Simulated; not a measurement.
Theory: DFT PBE, scalar-relativistic, plane waves, PAW. Settings: cutoff 420 eV, Γ-centred meshes spaced at most about 0.3 Å⁻¹, and about 0.25 Å⁻¹ or finer for metals (2π included), Gaussian smearing. No spin polarisation.

All energies are static (0 K, no zero-point motion).

Two forms of BiTe3O2 were relaxed alike.

A.

```xyz
6
Lattice="7.4737 0.0000 0.0000 -3.7369 6.4724 0.0000 0.0000 0.0000 3.1308" Properties=species:S:1:pos:R:3 pbc="T T T"
Bi    0.0000    0.0000    1.5654
Te   -1.8684    3.2362    0.0000
Te    3.7369    0.0000    0.0000
Te    1.8684    3.2362    0.0000
O     0.0000    4.3150    0.0000
O     3.7369    2.1575    0.0000
```

B.

```xyz
6
Lattice="3.0464 -6.5989 0.0000 3.0464 6.5989 0.0000 0.0000 0.0000 3.5193" Properties=species:S:1:pos:R:3 pbc="T T T"
Bi    0.0000    0.0000    0.0000
Te    3.0464   -3.2771    0.0000
Te    3.0464    3.2771    0.0000
Te    3.0464    0.0000    1.7597
O     1.5232   -3.2994    1.7597
O     1.5232    3.2994    1.7597
```

Task: Which is lower in energy, and by how much?

Result: A is lower, by 153 meV/atom. A has space group P6/mmm (No. 191), 25.2 Å³/atom and no gap on its mesh; B has space group Cmmm (No. 65), 23.6 Å³/atom and no gap. The shortest distance is 2.16 Å (Te–O) in A and 2.33 Å (Te–O) in B. The lower one is the more open, so pressure narrows the difference. In A, Bi has 2 Bi at 3.13 Å; Te has 2 O at 2.16 Å; O is surrounded by 3 Te at 2.16 Å. In B, Bi is surrounded by 6 Te at 3.32–3.52 Å and 2 Bi at 3.52 Å; around Te on a site of symmetry m2m lie 4 O at 2.33 Å, 2 Te at 3.05 Å, 1 Bi at 3.32 Å, 2 Te at 3.52 Å and 2 Te at 3.72 Å; around O lie 4 Te at 2.33 Å, 2 O at 3.05 Å, 2 O at 3.52 Å and 2 Te at 3.63 Å; 1 more site not described. Both come from invented guesses.

These runs have no spin–orbit coupling, which can matter for Bi and Te. In P6/mmm, Cmmm an odd number of electrons in the primitive cell allows no gap without spin; a larger cell or a magnetic state could open one. Cells relaxed within their symmetry can be saddle points.
